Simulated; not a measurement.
**Is this Li3SeF structure a true minimum?**

The cell was found from a structure generator's guess, not taken from experiment.

Level of theory: DFT PBE, scalar-relativistic, plane waves, PAW. Settings: cutoff 420 eV, Γ-centred mesh 6×6×6 on the computed 5-atom cell, Gaussian smearing of 0.02 eV; no spin polarisation.

The cell below (5 atoms, space group Pm-3m (No. 221)) is relaxed within its symmetry.

```xyz
5
Lattice="3.9957 0.0000 0.0000 0.0000 3.9957 0.0000 0.0000 0.0000 3.9957" Properties=species:S:1:pos:R:3 pbc="T T T"
Li    1.9979    0.0000    0.0000
Li    0.0000    1.9979    0.0000
Li    0.0000    0.0000    1.9979
Se    1.9979    1.9979    1.9979
F     0.0000    0.0000    0.0000
```

For the test a repeat of it with 10 atoms (edges 4.00, 4.00, 7.99 Å) was strained at random (σ = 1.5 % a component), the atoms were moved at random (σ = 0.15 Å), and all was relaxed again on a coarse 4×4×2 mesh (in the run’s order of axes) with 0.10 eV smearing, with no symmetry imposed.

Problem. Does it come back?

Solution. It returns, within 1 meV/atom of the unmoved cell on that mesh and with the same symmetry when read at 0.1 Å (P1 at 0.01 Å, so small strains and shifts remain). So it is stable against the distortions that fit this cell and that this random move excites. Modes that don't fit the cell aren't tested.

Wall times, where recorded: PBE single point (10 atoms), 1.2 s; PBE cell relaxation (2 runs, 5 to 10 atoms), 2.2 to 15 s each. They ran on one thread of AMD EPYC 9R45 (Zen 5). Launch command: `dft run input.yaml --threads 1 --pin off --max-ram 2560MiB --backend cpu --events-out ev --progress --plain --runs-dir out`. This isn't a like-for-like benchmark. The hosts were shared, so the times are rough. The program was a development build.
